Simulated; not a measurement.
Level of theory: DFT PBE, scalar-relativistic, plane waves, PAW. Cutoff 420 eV, Γ-centred meshes of about 0.25 Å⁻¹ or finer for metals and 0.3 Å⁻¹ for insulators (2π included), Gaussian smearing. No spin polarisation.

Relaxed structures of MgW, with energies over the first row. Coordination counts all near atoms (those within 1.25 times the shortest distance at each site; a plus sign parts nearer from farther groups).

| # | form | sites | V (Å³/atom) | coordination | ΔE (meV/atom) |
| --- | --- | --- | --- | --- | --- |
| 1 | CuAu (L1_0) type, P4/mmm | Mg 1a; W 1d | 17.1 | Mg 4+8, W 4+8 | 0 |
| 2 | CuPt (L1_1) type, R-3m | Mg 3a; W 3b | 17.3 | Mg 12, W 12 | 44 |

A further structure, relaxed alike:

```
CELL_PARAMETERS angstrom
0.00000 3.23673 3.23673
3.23673 0.00000 3.23673
3.23673 3.23673 0.00000
ATOMIC_POSITIONS crystal
Mg 0.25000 0.25000 0.25000
Mg 0.00000 0.00000 0.00000
W 0.75000 0.75000 0.75000
W 0.50000 0.50000 0.50000
```

Task: Place it among the others.

Result: It is the lowest, 23 meV/atom below row 1, with space group Fd-3m (No. 227) and 17.0 Å³/atom; it is of the NaTl (B32) type. Counting all near atoms, this cell has Mg 8+6, W 8+6 and row 1 has Mg 4+8, W 4+8. Mg has 4 Mg at 2.80 Å, 4 W at 2.80 Å and 6 W at 3.24 Å; W is surrounded by 4 Mg at 2.80 Å, 4 W at 2.80 Å and 6 Mg at 3.24 Å.

Even the lowest cell shown lies +0.47 eV/atom against the elements' standard structures at this level. The k mesh leaves some 4 meV/atom of noise in the energy of each metallic cell. Spin–orbit coupling, which can matter for W, is left out. With atoms moved at random, row 1 (by 31 meV/atom) and row 2 (by 73 meV/atom) fell into a lower structure. The further cell had no clear such test and can be a saddle point. The part of the Crystallography Open Database at hand lists MgW in space group No. 13, which no cell shown has. Some candidate types were left out of the draw beforehand, so a known form may be missing.

Cost: 3 of the runs behind this (PBE cell relaxation; inputs of 2 to 4 atoms) took 7.1 to 44 s of wall time each, on one thread of Intel Xeon Platinum 8488C (Sapphire Rapids). Launch command: `dft run input.yaml --threads 1 --pin off --max-ram 2560MiB --backend cpu --events-out ev --progress --plain --runs-dir out`. The hosts were shared, so the times are rough. The program was a development build.
